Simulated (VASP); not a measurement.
Input of a VASP 6.6.1 run:

File INCAR:

```
ALGO = Normal
EDIFF = 1E-7
ENCUT = 520
GGA = PS
ISIF = 2
ISMEAR = 0
LASPH = T
LCHARG = F
LREAL = F
LWAVE = F
NBANDS = 26
NELM = 100
PREC = Accurate
SIGMA = 0.02
```

The input KPOINTS:

```
k-points
0
Gamma
  3 3 3
```

File POSCAR:

```
ZnCdTe2                                 
1.0
   -0.0000000000     -3.1794706380     -3.1794706380
   -3.1794706380     -0.0000000000     -3.1794706380
    3.0884013942      3.0884013942     -6.2678720322
  Zn              Cd              Te            
     1     1     2
Direct
     0.5012618282171534    0.5012618282171534    0.4962145153485397
     0.9990888860531565    0.9990888860531565    0.0027333418405307
     0.8695395675652208    0.8695395675652208    0.3913812973043376
     0.3801097181644694    0.3801097181644694    0.8596708455065918
```

File KPOINTS_OPT:

```
path GLB1,BZGX,QFP1Z,LP
20
line-mode
reciprocal
 0.0000000000  0.0000000000  0.0000000000  G
 0.0000000000 -0.5000000000  0.0000000000  L

 0.0000000000 -0.5000000000  0.0000000000  L
 0.3750000000 -0.3125000000  0.1875000000  B1

 0.3125000000 -0.3125000000  0.5000000000  B
 0.0000000000  0.0000000000  0.5000000000  Z

 0.0000000000  0.0000000000  0.5000000000  Z
 0.0000000000  0.0000000000  0.0000000000  G

 0.0000000000  0.0000000000  0.0000000000  G
 0.3437500000 -0.3437500000  0.0000000000  X

 0.3437500000 -0.3125000000  0.3437500000  Q
 0.5000000000  0.0000000000  0.5000000000  F

 0.5000000000  0.0000000000  0.5000000000  F
 0.4687500000  0.0000000000  0.6562500000  P1

 0.4687500000  0.0000000000  0.6562500000  P1
 0.0000000000  0.0000000000  0.5000000000  Z

 0.0000000000 -0.5000000000  0.0000000000  L
 0.0000000000 -0.4687500000  0.3437500000  P
```

Potentials or basis: VASP PAW PBE potentials, release 64 (Zn, Cd, Te).

The run is started by

```bash
$ cat potpaw_PBE.64/Zn/POTCAR potpaw_PBE.64/Cd/POTCAR potpaw_PBE.64/Te/POTCAR > POTCAR
$ mpirun -np 1 vasp_std > vasp.out
```

**Question.** Predict the band gap along the path.

**Answer.** 0.70 eV, direct.

**Question.** What does it give for the pressure?

**Answer.** 0.0 GPa.

**Question.** What does it give for the largest force?

**Answer.** 0.006 eV/Å.

**Question.** Predict the band gap on the k mesh.

**Answer.** 0.70 eV, direct.

Levels at the corners of the path, in eV from the valence-band top:
```
point  band 14  band 15  band 16  band 17  band 18  band 19  band 20  band 21  band 22  band 23
    Γ    -0.99    -0.99    -0.05     0.00     0.00     0.70     1.64     4.28     4.28     4.56
    L    -4.15    -2.35    -2.26    -1.75    -1.32     2.40     3.10     4.51     4.85     5.91
    L    -4.15    -2.35    -2.26    -1.75    -1.32     2.40     3.10     4.51     4.85     5.91
   B1    -4.32    -2.82    -2.58    -1.56    -1.45     3.00     3.16     4.66     5.09     6.15
    B    -4.32    -2.82    -2.58    -1.56    -1.45     3.00     3.16     4.66     5.09     6.15
    Z    -2.80    -0.77    -0.77    -0.34    -0.34     1.37     2.26     4.68     4.68     4.91
    Z    -2.80    -0.77    -0.77    -0.34    -0.34     1.37     2.26     4.68     4.68     4.91
    Γ    -0.99    -0.99    -0.05     0.00     0.00     0.70     1.64     4.28     4.28     4.56
    Γ    -0.99    -0.99    -0.05     0.00     0.00     0.70     1.64     4.28     4.28     4.56
    X    -4.31    -2.94    -2.51    -1.65    -1.42     2.86     3.67     4.50     4.97     5.80
    Q    -4.31    -2.94    -2.51    -1.65    -1.42     2.86     3.67     4.50     4.97     5.80
    F    -4.54    -2.12    -1.95    -0.81    -0.79     1.65     2.30     2.44     4.99     5.15
    F    -4.54    -2.12    -1.95    -0.81    -0.79     1.65     2.30     2.44     4.99     5.15
   P1    -4.40    -2.05    -2.00    -1.28    -0.89     2.02     2.46     2.73     4.88     5.24
   P1    -4.40    -2.05    -2.00    -1.28    -0.89     2.02     2.46     2.73     4.88     5.24
    Z    -2.80    -0.77    -0.77    -0.34    -0.34     1.37     2.26     4.68     4.68     4.91
    L    -4.15    -2.35    -2.26    -1.75    -1.32     2.40     3.10     4.51     4.85     5.91
    P    -4.40    -2.05    -2.00    -1.28    -0.89     2.02     2.46     2.73     4.88     5.24
```

Caveat: the k mesh is coarse (spacing up to 0.55 Å⁻¹), so the values aren't converged; the PAW data sets were made with another functional, which shifts forces and pressure a little; spin-orbit coupling is left out, which moves the levels of the heavy elements.

The PBEsol band structure behind this (4 atoms in its input) took 4.2 min of wall time on one MPI rank of Intel Xeon Platinum 8488C (Sapphire Rapids). The host was shared with other jobs, which can slow a run.
